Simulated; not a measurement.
The calculation used DFT PBE, scalar-relativistic, plane waves, PAW. Settings: cutoff 420 eV, Γ-centred meshes spaced at most about 0.3 Å⁻¹ (2π included), Gaussian smearing. No spin polarisation.

All energies are static (0 K, no zero-point motion).

Two forms of ScGa2As3 were relaxed alike.

A.

```yaml
crystal:
  lattice:
    - [6.30431, -3.63821, 0.00000]
    - [6.30431, 3.63821, 0.00000]
    - [0.00000, 0.00000, 6.65228]
  atoms:
    - { symbol: Sc, position: [0.16652, 0.83348, 0.99297] }
    - { symbol: Sc, position: [0.83348, 0.16652, 0.49297] }
    - { symbol: Ga, position: [0.49294, 0.16680, 0.00283] }
    - { symbol: Ga, position: [0.83320, 0.50706, 0.00283] }
    - { symbol: Ga, position: [0.16680, 0.49294, 0.50283] }
    - { symbol: Ga, position: [0.50706, 0.83320, 0.50283] }
    - { symbol: As, position: [0.51634, 0.83391, 0.87684] }
    - { symbol: As, position: [0.16609, 0.48366, 0.87684] }
    - { symbol: As, position: [0.81300, 0.18701, 0.89269] }
    - { symbol: As, position: [0.83391, 0.51634, 0.37684] }
    - { symbol: As, position: [0.48366, 0.16609, 0.37684] }
    - { symbol: As, position: [0.18701, 0.81300, 0.39269] }
```

B.

```yaml
crystal:
  lattice:
    - [-2.06000, 2.06000, 8.99490]
    - [2.06000, -2.06000, 8.99490]
    - [2.06000, 2.06000, -8.99490]
  atoms:
    - { symbol: Sc, position: [0.00000, 0.00000, 0.00000] }
    - { symbol: Ga, position: [0.67085, 0.67085, 0.00000] }
    - { symbol: Ga, position: [0.32915, 0.32915, 0.00000] }
    - { symbol: As, position: [0.09161, 0.59161, 0.50000] }
    - { symbol: As, position: [0.40839, 0.90839, 0.50000] }
    - { symbol: As, position: [0.75000, 0.25000, 0.50000] }
```

**Question.** Which form is favoured at zero pressure, and by what margin per atom?

**Answer.** A is lower, by 5 meV/atom. A has Sc and Ga ordered on wurtzite sites, space group Cmc2_1 (No. 36), 25.4 Å³/atom and a gap of 1.30 eV on its mesh; B has Sc and Ga ordered on zinc blende sites, space group I-4m2 (No. 119), 25.4 Å³/atom and a gap of 0.41 eV. In A, Sc is surrounded by 4 As at 2.66 Å; Ga has 4 As at 2.49–2.52 Å; around As on a site of symmetry 1 lie 3 Ga at 2.49 Å and 1 Sc at 2.66 Å; 1 more site not described. In B, Sc has 4 As at 2.64 Å; Ga is surrounded by 4 As at 2.50–2.51 Å; As on a site of symmetry 2mm is surrounded by 2 Ga at 2.51 Å and 2 Sc at 2.64 Å; 1 more site not described. Both come from invented guesses.

Kohn–Sham gaps at this level usually fall short of measured ones. Cells relaxed within their symmetry can be saddle points.
